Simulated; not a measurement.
RbH in the CsCl-type structure, relaxed with r2SCAN, was run in a plane-wave code under altered settings. All numbers are computed, without spin polarisation but where a row says otherwise.

```xyz
2
Lattice="3.5684 0.0000 0.0000 0.0000 3.5684 0.0000 0.0000 0.0000 3.5684" Properties=species:S:1:pos:R:3 pbc="T T T"
Rb    0.0000    0.0000    0.0000
H     1.7842    1.7842    1.7842
```

The base run's other keys:
```yaml
kpoints:
  mp_grid: { grid: [4, 4, 4] }
hamiltonian:
  xc: hse06
scf:
  occupations: { method: fixed }
  n_extra_bands: 4
```

It takes 9 iterations with 895 plane waves at 420 eV and 10 k points, and leaves a mean stress of +0.34 GPa. The gap over this mesh is 3.318 eV.

Outcomes, with energy and stress as changes against the base:
```
                                     setting        outcome  ΔF (meV/atom)  Δ mean stress (GPa)  gap on the mesh (eV)  iterations
 PBE hybrid, exx coeff 1.5, omega 0.2078 1/Å        refused              –                    –                     –           –
PBE hybrid, exx coeff 0.05, omega 0.2078 1/Å      converged              –                 +0.3                 2.551           8
    PBE hybrid, exx coeff 0.1, omega 0.3 1/Å      converged              –                 +0.2                 2.658           8
 PBE hybrid, exx coeff 0.3, omega 0.2078 1/Å      converged              –                 -0.1                 3.515          10
                             scf.max_iter: 2  not converged              –                    –                     –           6
                         scf.mixing.ndim: 30      converged            0.0                  0.0                 3.318           9
```
A dash marks a value that wasn't obtained or can't be compared. Stress is positive in compression.

- PBE hybrid, exx coeff 1.5, omega 0.2078 1/Å. The program doesn't start. Error: invalid value for `hamiltonian.xc.exx.coeff`: must be finite and in (0, 1]; got 1.5
- PBE hybrid, exx coeff 0.05, omega 0.2078 1/Å. That is 5 % exact exchange, screened with ω = 0.2078 1/Å, against HSE06's 25 % screened at 0.208 1/Å. The mean stress moves by +0.3 GPa and the gap on the mesh by -0.767 eV (to 2.551). Totals of different functionals aren't comparable.
- PBE hybrid, exx coeff 0.1, omega 0.3 1/Å. That is 10 % exact exchange, screened with ω = 0.3 1/Å, against HSE06's 25 % screened at 0.208 1/Å. The mean stress moves by +0.2 GPa and the gap on the mesh by -0.660 eV (to 2.658). Totals of different functionals aren't comparable.
- PBE hybrid, exx coeff 0.3, omega 0.2078 1/Å. That is 30 % exact exchange, screened with ω = 0.2078 1/Å, against HSE06's 25 % screened at 0.208 1/Å. The mean stress moves by -0.1 GPa and the gap on the mesh by +0.197 eV (to 3.515). Totals of different functionals aren't comparable.
- scf.max_iter: 2. The calculation stopped without meeting its thresholds. It stopped after 6 iterations; the base needs 9. Nothing that it printed is a property of the solid. Error: did not converge after 2 iterations: dr2 = 1.66e-5 (threshold 1.00e-7), under the density mixer `msr1`, which `scf.mixing.algorithm: auto` chose by the deck's other keys (type `scf.mixing.algorithm: msr1` to keep it); this is the SCF of exchange-loop cycle 2 […]

Within 1 meV an atom, 0.1 GPa and 0.005 eV of the base stay: scf.mixing.ndim: 30.

The program warns that its thresholds are loose for a hybrid's stress.

The meshes of the hybrids are coarse, so their gaps aren't converged to the digits shown.

Cost: 6 of the runs behind this (inputs of 2 atoms; 1 unconverged or failed) lasted 14 to 32 s of wall time each (median 28 s), on 4 threads (processor not recorded). For example: HSE06 single point, 27 s. Launch command: `dft run input.yaml --threads 4 --pin off --max-ram 3686MiB --backend cpu --events-out ev --progress --plain --runs-dir out`. The program was a development build.
